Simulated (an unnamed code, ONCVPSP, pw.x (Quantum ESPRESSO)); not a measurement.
Al: does the ONCV potential hold in the solid?

| Property | Result |
| --- | --- |
| Element | Al |
| Generator | ONCVPSP 4.0.1.1 (patched build) |
| Type | optimised norm-conserving Vanderbilt (ONCV) |
| Functional | PBE |
| Relativity | scalar-relativistic |
| Frozen core | [Ne] |
| Valence charge | 3 |
| Reference configuration | 3s2 (charge +1) |
| Partial waves | 3s: rc 1.90 bohr, ncon 5, nbas 9, qcut 4.4 1/bohr, 2 projectors, debl 2.9 Ha; p scattering state at 0.29 Ha: rc 2.05 bohr, ncon 4, nbas 8, qcut 4.8 1/bohr, 2 projectors, debl 0.25 Ha; d scattering state at 0.4 Ha: rc 2.05 bohr, ncon 3, nbas 6, qcut 4.7 1/bohr, 2 projectors, debl 3.6 Ha |
| Local potential | polynomial inside 1.60 bohr (lpopt 5, dvloc0 0 Ha) |
| Core correction | polynomial model core, fcfact 0.25 |

In the p channel the program set the typed energies aside and used 0.050, 0.300 Ha.

Atomic tests: cutoffs needed: 6.1 Ha and 7.9 Ha (the cutoffs (Ha) at which the residual kinetic energy of the hardest occupied pseudo-wave falls to 1 and 0.1 mHa per electron) The cutoffs count occupied waves only; projector 2 of the d channel, the hardest unoccupied one, needs 41 Ha at the loose tolerance.; ghost test: no bound ghost flagged; GHOST(+) flagged for s at 104.6 eV; largest excitation error: +18 meV (all-electron minus pseudo) for 3s1, out of 4 test configurations.

Crystal test: fcc Al in pw.x 7.5, no spin, 14³ k-points, Fermi–Dirac smearing 0.01 Ry, cutoffs 50/200 Ry. The reference is all-electron LAPW (unnamed code) with the same functional, mesh and smearing; V0 and B0 come from Birch–Murnaghan fits to the pressures at five volumes. Errors are pseudo minus all-electron; Δ is the rms difference of the E(V) curves that follow from these fits, minima aligned, over ±6 % about the mean V0. Mesh and smearing are coarse, so the numbers serve the comparison and aren't converged zero-temperature values; the lattice is a test structure that the element need not adopt.

All-electron: a0 = 4.040 Å (V0 = 16.49 Å³/atom), B0 = 76.6 GPa.

**Question.** How far does the potential miss the all-electron equation of state?

**Answer.** mean pressure error (GPa): -0.59; a0 (Å): 4.030; a0 error (%): -0.26; B0 error (%): -0.3; Δ (meV/atom): 2.2.

```json
{"V (Å³/atom)": "15.701", "P all-electron (GPa)": "4.22", "P pseudo (GPa)": "3.48"}
{"V (Å³/atom)": "16.114", "P all-electron (GPa)": "1.87", "P pseudo (GPa)": "1.22"}
{"V (Å³/atom)": "16.527", "P all-electron (GPa)": "-0.17", "P pseudo (GPa)": "-0.75"}
{"V (Å³/atom)": "16.940", "P all-electron (GPa)": "-1.94", "P pseudo (GPa)": "-2.44"}
{"V (Å³/atom)": "17.353", "P all-electron (GPa)": "-3.46", "P pseudo (GPa)": "-3.92"}
```

**Question.** At the middle volume, how do free energy and pressure move when the wave cutoff is lowered (ecutrho kept at four times it)?

**Answer.**

```json
{"cutoff (Ry)": "22", "shift of F (meV/atom)": "+3.2", "shift of P (GPa)": "+0.02"}
{"cutoff (Ry)": "30", "shift of F (meV/atom)": "+1.6", "shift of P (GPa)": "+0.06"}
{"cutoff (Ry)": "40", "shift of F (meV/atom)": "+1.2", "shift of P (GPa)": "+0.03"}
```

The run at the middle volume (104 k-points, 6 iterations) took about 5.5 s on one core of a shared host (Neoverse-V1, 32 threads, 247 GiB, load 10).
